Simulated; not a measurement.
The calculation used DFT PBE, scalar-relativistic, plane waves, PAW. All cells share a 420 eV cutoff and Γ-centred k meshes spaced about 0.3 Å⁻¹ or finer (0.25 for metals, 2π included). No spin polarisation.

These relaxed cells of ZnCdSe₂ all derive from the zinc-blende structure, more or less distorted, and differ in how Zn and Cd are arranged on its sites.

Cell 1.

Space group R3m:H (No. 160). a = 4.210 Å, b = 4.210 Å, c = 20.772 Å, α = 90.00°, β = 90.00°, γ = 120.00°
```json
{"atom": "Zn", "site": "3a", "symmetry": "3m", "x": "0.0000", "y": "0.0000", "z": "0.0004"}
{"atom": "Cd", "site": "3a", "symmetry": "3m", "x": "0.3333", "y": "0.6667", "z": "0.1652"}
{"atom": "Se", "site": "3a", "symmetry": "3m", "x": "0.6667", "y": "0.3333", "z": "0.2146"}
{"atom": "Se", "site": "3a", "symmetry": "3m", "x": "0.3333", "y": "0.6667", "z": "0.0366"}
```

Cell 2.

Space group I-42d (No. 122). a = 5.980 Å, b = 5.980 Å, c = 11.820 Å, α = 90.00°, β = 90.00°, γ = 90.00°
```tsv
atom	site	symmetry	x	y	z
Zn	4a	-4..	0.0000	0.0000	0.0000
Cd	4b	-4..	0.5000	0.0000	0.2500
Se	8d	.2.	0.2500	0.2768	0.3750
```

Cell 3.

Space group P-4m2 (No. 115). a = 4.199 Å, b = 4.199 Å, c = 6.012 Å, α = 90.00°, β = 90.00°, γ = 90.00°
| atom | site | symmetry | x | y | z |
| --- | --- | --- | --- | --- | --- |
| Zn | 1a | -4m2 | 0.0000 | 0.0000 | 0.0000 |
| Cd | 1c | -4m2 | 0.5000 | 0.5000 | 0.5000 |
| Se | 2g | 2mm. | 0.0000 | 0.5000 | 0.2270 |

Task: Which ordering is lowest in energy, and how far above it lie the others?

Result: Cell 2 (I-42d) is lowest; cell 3 (P-4m2) lies 9 meV/atom higher and cell 1 (R3m) lies 20 meV/atom higher. Cell 2, 26.4 Å³/atom, gap 0.75 eV on its mesh: Zn is surrounded by 4 Se at 2.49 Å; around Cd lie 4 Se at 2.68 Å; Se has 2 Zn at 2.49 Å and 2 Cd at 2.68 Å. Cell 3, 26.5 Å³/atom, gap 0.70 eV on its mesh: Zn is surrounded by 4 Se at 2.50 Å; Cd has 4 Se at 2.66 Å; Se is surrounded by 2 Zn at 2.50 Å and 2 Cd at 2.66 Å. Cell 1, 26.6 Å³/atom, gap 0.61 eV on its mesh: Zn is surrounded by 4 Se at 2.47–2.54 Å; Cd has 4 Se at 2.64–2.67 Å; Se on its first site is surrounded by 1 Zn at 2.47 Å and 3 Cd at 2.64 Å; around Se on its second site lie 3 Zn at 2.54 Å and 1 Cd at 2.67 Å.

Kohn–Sham gaps at this level usually fall short of measured ones. With atoms moved at random, cell 2 and cell 3 came back. Cell 1 had no clear such test and can be a saddle point. Other orderings may lie lower. Some candidate types were left out of the draw beforehand, so a known form may be missing.

Time and hardware: 3 of the runs behind this (PBE cell relaxation; inputs of 4 to 8 atoms) needed 36 s to 2.2 min of wall time each, on one thread of Arm Neoverse V2. Launch command: `dft run input.yaml --threads 1 --pin off --max-ram 2560MiB --backend cpu --events-out ev --progress --plain --runs-dir out`. The hosts were shared with other jobs. The program was a development build.
